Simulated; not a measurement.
Here is an unrelaxed guess for TiNb.

```yaml
crystal:
  lattice:
    - [2.91139, 0.00000, 0.00000]
    - [0.00000, 2.91139, 0.00000]
    - [0.00000, 0.00000, 4.11733]
  atoms:
    - { symbol: Ti, position: [0.50000, 0.50000, 0.50000] }
    - { symbol: Nb, position: [0.00000, 0.00000, 0.00000] }
```

All numbers below come from DFT PBE, scalar-relativistic, plane waves, PAW. Plane waves to 420 eV, a k mesh through Γ of 6×6×4 on the computed 2-atom cell and Gaussian smearing (0.10 eV); no spin polarisation.

Formation energies are uncorrected and refer to the elements' standard structures at the same level.

Q: Estimate its pressure, forces and energy as it stands.

A: The pressure is 3.6 GPa (the mean over three directions, positive in compression), the largest force is 0.00 eV/Å (symmetry fixes the atoms), and the energy is +0.15 eV/atom against the elements. The shortest distance is 2.91 Å.

Q: Is it a good guess?

A: A fair one: relaxing gains under 0.1 eV/atom (the start's value is from the coarse mesh, so the gain is rough) in 14 ionic steps and ends at +0.11 eV/atom on the finer mesh. The symmetry stays P4/mmm (No. 123). The end has the CuAu (L1_0) type. The volume per atom grows by 2.3 %, from 17.4 to 17.8 Å³. The shortest distance goes from 2.91 Å (Ti–Nb, Nb–Nb and Ti–Ti) to 2.76 Å (Nb–Nb and Ti–Ti). The ratio c/a of the conventional cell changes by a factor of 1.20. Conventional cell: a = 2.764 Å, c = 4.673 Å. Ti is surrounded by 4 Ti at 2.76 Å and 8 Nb at 3.05 Å; Nb has 4 Nb at 2.76 Å and 8 Ti at 3.05 Å.

The last run used an 18×18×14 mesh (in the run's order of axes) for its 2-atom cell and Gaussian smearing of 0.10 eV. The relaxation can't lower the symmetry of the start, and the grade says only how near the guess is to its own end. Symmetry constrained the relaxation, so the result can be a saddle point.

Wall times with 2 atoms in the input, where recorded: PBE single point (2 runs), 1.8 to 6.5 s each; PBE cell relaxation, 4.6 min. They ran on one thread of Intel Xeon Platinum 8259CL (Skylake/Cascade Lake). Launch command: `dft run input.yaml --threads 1 --pin off --max-ram 2560MiB --backend cpu --events-out ev --progress --plain --runs-dir out`. This isn't a like-for-like benchmark. The hosts were shared, and the program was a development build.
